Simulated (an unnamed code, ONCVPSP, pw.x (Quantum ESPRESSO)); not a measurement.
## Equation-of-state test of one ONCV potential (germanium)

| Item | Value |
| --- | --- |
| Element | germanium |
| Generator | ONCVPSP 4.0.1.1 (patched build) |
| Type | optimised norm-conserving Vanderbilt (ONCV) |
| Functional | PBE |
| Relativity | scalar-relativistic |
| Frozen core | [Ar] 3d10 |
| Valence charge | 4 |
| Reference configuration | 4s2 4p2 |
| Partial waves | 4s: rc 1.35 bohr, ncon 3, nbas 7, qcut 3.8 1/bohr, 2 projectors, debl 0.9 Ha; 4p: rc 2.40 bohr, ncon 5, nbas 9, qcut 3.7 1/bohr, 2 projectors, debl 3.3 Ha; d scattering state at 0.4 Ha: rc 2.20 bohr, ncon 5, nbas 8, qcut 4 1/bohr, 2 projectors, debl 2.9 Ha |
| Local potential | polynomial inside 1.15 bohr (lpopt 5, dvloc0 0 Ha) |
| Core correction | Teter function, fcfact 4, rcfact 1.65 |

Crystal test: diamond Ge in pw.x 7.5, no spin, 8³ k-points, Fermi–Dirac smearing 0.01 Ry, cutoffs 75/300 Ry. The reference is all-electron LAPW (unnamed code) with the same functional, mesh and smearing; V0 and B0 come from Birch–Murnaghan fits to the pressures at five volumes. Errors are pseudo minus all-electron; Δ is the rms difference of the E(V) curves that follow from these fits, minima aligned, over ±6 % about the mean V0. Mesh and smearing are coarse, so the numbers serve the comparison and aren't converged zero-temperature values; the lattice is a test structure that the element need not adopt.

```csv
V (Å³/atom),P all-electron (GPa),P pseudo (GPa)
22.753,3.34,4.27
23.352,1.55,2.37
23.951,0.00,0.70
24.550,-1.34,-0.74
25.149,-2.50,-2.00
```

All-electron: a0 = 5.765 Å (V0 = 23.95 Å³/atom), B0 = 57.6 GPa.

Pseudopotential: mean pressure error (GPa): +0.71; a0 (Å): 5.788; a0 error (%): +0.39; B0 error (%): +2.0; Δ (meV/atom): 3.6. The generator flags a localised state at positive energy (s at 29 eV).

Question: At the middle volume, how do free energy and pressure move when the wave cutoff is lowered (ecutrho kept at four times it)?

Answer:

```tsv
cutoff (Ry)	shift of F (meV/atom)	shift of P (GPa)
34	+28.3	+0.10
45	+16.0	+0.23
60	+10.7	+0.08
```

The run at the middle volume (29 k-points, 8 iterations) took about 24 s on one core of a shared host (Neoverse-V1, 32 threads, 247 GiB, load 24).
